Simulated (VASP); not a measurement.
Runs of VASP 6.6.1 on CdS2. It takes space group C2/c (No. 15, monoclinic). The conventional cell has a = 7.689 Å, b = 4.712 Å, c = 7.759 Å, α = 90.00°, β = 104.88°, γ = 90.00°. Cd (site symmetry 2) is surrounded by 10 S at 2.85 to 3.24 Å. Around S (site symmetry 1) lie 1 S at 1.31 Å. The cell was built by a generator and needn't be a form met in nature.

```tsv
task	cell	k mesh	cutoff (eV)	smearing	mesh quality	gap on the mesh (eV)	pressure (GPa)	relaxed volume (Å³/atom)	largest force (eV/Å)
single point	C2/c, 22.64 Å³/atom	4 × 4 × 4	520	gaussian 0.1 eV	coarse	none	99.6	-	90.48
single point	C2/c, 23.62 Å³/atom	10 × 10 × 4	520	gaussian 0.02 eV	not flagged	none	0.0	-	(b)
relaxation of cell and atoms	relaxed	10 × 10 × 4	600	gaussian 0.02 eV	not flagged	0.60	0.0	23.70	0.01
relaxation of cell and atoms	relaxed	6 × 6 × 2	600	gaussian 0.1 eV	not flagged	0.62	0.1	23.64	0.01
single point	C2/c, 23.59 Å³/atom	6 × 6 × 2	520	gaussian 0.1 eV	not flagged	0.62	0.1	-	(a)
```

Alike in all rows: level PBE; potentials or basis VASP PAW PBE potentials, release 64 (Cd, S); no spin polarisation.

Task: Fill in the values left out.

Result: (a) 0.11; (b) 0.12.

Caveats: some runs use coarse meshes; the pressure on the cell as given is tens of GPa (some runs); forces of over 1 eV/Å show positions far from the minimum, so gaps and moduli don't describe the material at rest (some runs).

A k mesh can miss the band edges, and the runs leave out spin-orbit coupling on Cd.

A gap of «none» marks a metal or a gap under the smearing width.

Wall-clock times with 6 atoms in the input: PBE single point (3 runs), 1.9 to 8.8 min each; PBE cell relaxation (2 runs), 5.8 to 35 min each. They ran on one MPI rank of Intel Xeon Platinum 8259CL (Skylake/Cascade Lake). Launch command: `mpirun -np 1 vasp_std > vasp.out`. Each time covers all that its run computed. The hosts were shared with other jobs, which can slow a run.
